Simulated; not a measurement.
# LaN (rocksalt): gap against strain (epitaxial in the plane normal to [111])

LaN built on the rocksalt prototype, relaxed with r2SCAN in a PAW code, then strained (epitaxial in the plane normal to [111]; changes of length per length, axes as in the cell below) with the atoms relaxed again within the symmetry that is left. It is cubic, Fm-3m (No. 225); conventional cell a = 5.306 Å, 18.67 Å³ an atom. La has 6 N at 2.65 Å; N has 6 La at 2.65 Å. Spin-unpolarised throughout; all numbers are computed.

```yaml
crystal:
  lattice:
    - [0.00000, 2.65276, 2.65276]
    - [2.65276, 0.00000, 2.65276]
    - [2.65276, 2.65276, 0.00000]
  atoms:
    - { symbol: La, position: [0.00000, 0.00000, 0.00000] }
    - { symbol: N, position: [0.50000, 0.50000, 0.50000] }
```

Gaps are the least over each mesh (HSE06 6×6×6 when unstrained) and the special points, which keep their unstrained names.

```csv
strain (%),free normal strain (%),"gap, HSE06 (eV)","edges, HSE06"
-1.62,+1.14,0.651,X
-1.13,+0.80,0.694,X
0.0,0.00,0.787,X
+0.38,-0.28,0.810,X
```

Question: Estimate the row for a strain of +4.0 %.

Answer:
```csv
strain (%),free normal strain (%),"gap, HSE06 (eV)","edges, HSE06"
+4.0,-2.88,0.854,X
```

Between zero and the nearest strains the slope of the HSE06 gap against strain is +0.082 eV per percent for negative and +0.063 for positive strain.

The runs are scalar-relativistic, without spin-orbit coupling.

The meshes of the hybrids are coarse, so their gaps aren't converged to the digits shown.

Time and hardware: 5 timed runs behind this (HSE06 single point; inputs of 2 atoms) took 36 to 88 s of wall time each (median 56 s), on 2 to 4 threads of Intel Xeon 6975P-C (Granite Rapids), where recorded. Some hosts were shared, so the times are rough. The program was a development build.
